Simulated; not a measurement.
## How far is PAW off for AsP?

```xyz
4
Lattice="4.4422 0.0000 0.0000 -2.2211 3.8471 0.0000 0.0000 0.0000 5.4598" Properties=species:S:1:pos:R:3 pbc="T T T"
As    0.0000    2.5647   -0.1542
As    2.2211    1.2824    2.5757
P     0.0000    2.5647    2.2071
P     2.2211    1.2824    4.9370
```

Atom numbers follow the list: As1, As2, P3, P4.

The cell was built from the wurtzite type and relaxed in the same program, and has space group P6_3mc; it needn't be a known or the stable phase.

Levels of theory: DFT, PBE, PAW with the program's default frozen-core files, scalar-relativistic; DFT, PBE, all-electron PAW with datasets made for the crystal, scalar-relativistic; DFT, PBE, all-electron LAPW, scalar-relativistic.

For PAW: a Γ-centred 12×12×7 k mesh, Fermi–Dirac smearing of 0.05 eV, cutoff 420 eV, no spin polarisation. The crystal-made all-electron datasets (AE datasets) take a cutoff of 180 eV at this cell. LAPW targets a basis error of 1 meV/atom. The runs share mesh, smearing and spin set-up. Plane-wave (PAW) pressures include the program's estimate of the Pulay term.

Stress and pressure are positive in compression.

In a metal, gradients converge slowly with the k mesh: the values move by tens of per cent from one mesh to another, at times in sign, so only the comparison on one mesh counts.

Levels count from the Fermi level.

| quantity | PAW | AE datasets | LAPW |
| --- | --- | --- | --- |
| pressure (GPa) | 0.00 | 0.00 | 0.01 |
| highest filled level at M (eV) | -0.403 | -0.403 | -0.403 |
| lowest empty level at M (eV) | 1.783 | 1.785 | 1.785 |
| highest filled level at Γ (eV) | -0.544 | -0.544 | -0.544 |
| highest filled level at A (eV) | -2.439 | -2.442 | -2.442 |
| lowest empty level at A (eV) | 0.690 | 0.690 | 0.690 |
| field gradient Vzz at As1 (10²¹ V/m²) | ? | ? | – |

What belongs in the row "field gradient Vzz at As1 (10²¹ V/m²)", column "AE datasets"?

-3.50.

Fill in "PAW" for the row "field gradient Vzz at As1 (10²¹ V/m²)".

-3.44.

Cost: 3 timed runs behind this (inputs of 4 atoms) took 37 s to 2.7 min of wall time each, on one thread (processor not recorded). The program was a development build.
